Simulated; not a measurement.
An ordered 4-atom cell of InGaP2 on the zincblende lattice (P-4m2), relaxed with r2SCAN. The symmetry is P-4m2 (No. 115, tetragonal); a = 4.004 Å, c = 5.713 Å in the conventional setting, 22.90 Å³ an atom. Around Ga lie 4 P at 2.39 Å; around P lie 2 Ga at 2.39 Å and 2 In at 2.53 Å; around In lie 4 P at 2.53 Å.

The axes x, y and z are those of this cell:
```
CELL_PARAMETERS angstrom
4.00433 0.00000 0.00000
0.00000 4.00433 0.00000
0.00000 0.00000 5.71260
ATOMIC_POSITIONS crystal
Ga 0.00000 0.00000 0.00000
P 0.00000 0.50000 0.22865
In 0.50000 0.50000 0.50000
P 0.50000 0.00000 0.77135
```

Unstrained: With PBE the gap is 0.922 eV and direct, at Γ. The r2SCAN gap is direct at Γ: 1.360 eV. With HSE06 the gap is 1.777 eV and direct, at Γ. Meshes: PBE 6×6×4, r2SCAN 6×6×4, HSE06 4×4×4. Strains are changes of length per length. After each strain the atoms were relaxed again with r2SCAN within the symmetry that the strain leaves, so tilts or polar shifts that break it weren't tested; points keep the names that they have in the unstrained zone. No spin polarisation and no zero-point or thermal motion; the cell was built from a prototype and may be hypothetical.

(1) Apply isotropic -5.89 % on every length. How far does the gap move, against the unstrained cell?

(2) Apply uniaxial -5.87 % along z, other directions held. How far does the gap move, against the unstrained cell?

## Answers

(1) PBE: the gap goes from 0.922 to 1.255 eV (+0.333 eV); it turns from direct (Γ) to indirect (Γ → M); with r2SCAN the top three valence levels at Γ, grouped 2+1 from the top over 185 meV, become 2+1 over 301 meV. r2SCAN: the gap goes from 1.360 to 1.508 eV (+0.148 eV); it turns from direct (Γ) to indirect (Γ → M). HSE06: the gap goes from 1.777 to 1.873 eV (+0.096 eV); it turns from direct (Γ) to indirect (Γ → M). The r2SCAN energy rises by 210.7 meV an atom.

(2) PBE: the gap goes from 0.922 to 1.215 eV (+0.293 eV); with r2SCAN the top three valence levels at Γ, grouped 2+1 from the top over 185 meV, become 1+2 over 26 meV. r2SCAN: the gap goes from 1.360 to 1.550 eV (+0.190 eV). HSE06: the gap goes from 1.777 to 1.988 eV (+0.211 eV). The r2SCAN energy rises by 30.4 meV an atom.

No spin-orbit coupling is included; it can move band edges with weight on the heavy atoms by tenths of an eV.

The meshes of the hybrids are coarse, so their gaps aren't converged to the digits shown.

The splittings at Γ are without spin-orbit coupling, which regroups them where it is of like size or larger.

Wall times with 4 atoms in the input: PBE single point (2 runs), 2.2 to 2.5 s each on 4 threads; r2SCAN single point (3 runs), 5 to 11 s each on 2 to 4 threads; PBE band structure, 8 s on 2 threads; PBE relaxation, 20 s on 2 threads; r2SCAN relaxation, 40 s on 2 threads; HSE06 single point (3 runs), 40 to 86 s each on 2 to 4 threads. They ran on Arm Neoverse V1 (where recorded). Launch command of the longest: `dft run input.yaml --threads 2 --pin off --max-ram 2211MiB --backend cpu --events-out ev --progress --plain --runs-dir out`. The times give a sense of scale, and aren't a controlled comparison. Some hosts were shared, so the times are rough. The program was a development build.
